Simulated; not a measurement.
## Relaxing bismuth (omega (AlB2-type))

Theory: DFT, LDA (PW92), plane waves (420 eV) with PAW, scalar-relativistic. The PAW files were generated under PBE, with cores re-solved for the functional.

k-point mesh 7×7×9, Fermi-Dirac smearing 0.1 eV, no spin polarisation. Cell and atoms relax.

Starting structure:

```yaml
crystal:
  lattice:
    - [5.6460260353, 0.0, 0.0]
    - [-2.8230130177, 4.889601977, 0.0]
    - [0.0, 0.0, 3.4610139597]
  atoms:
    - { symbol: Bi, position: [0.0, 0.0, 0.0] }
    - { symbol: Bi, position: [0.3333333333, 0.6666666667, 0.5] }
    - { symbol: Bi, position: [0.6666666667, 0.3333333333, 0.5] }
hamiltonian:
  xc: lda
  pseudopotentials:
    kind: paw
    paw:
      Bi: "pseudopotentials/Bi.paw"
basis:
  ecutwfc: 420
  fft_grid_basis: typed
kpoints:
  mp_grid: { grid: [7, 7, 9], shift: [0, 0, 0] }
magnetization:
  spin_polarized: false
scf:
  occupations: { method: fermi_dirac, width: 0.1 }
relax:
  max_steps: 60
  f_tol: 0.01
  cell: {}
output:
  write_density: true
  write_potential: true
  elf: true
  volumetric_format: npy
```

What cell does the relaxation end in?

P6/mmm with a = 5.583 Å, c = 3.297 Å (c/a = 0.591); 29.67 Å³ per atom against 31.85 at the start (-6.8 %).

How much energy does the relaxation gain?

33.0 meV per atom.

Time and hardware: the run behind this (3 atoms in its input) took 10 s of wall time on 2 threads of Intel Xeon Platinum 8488C (Sapphire Rapids). Launch command: `dft run input.yaml --threads 2 --pin off --max-ram 5120MiB --backend cpu --events-out ev --progress --plain --runs-dir out`. The host was shared with other jobs. The program was a development build.
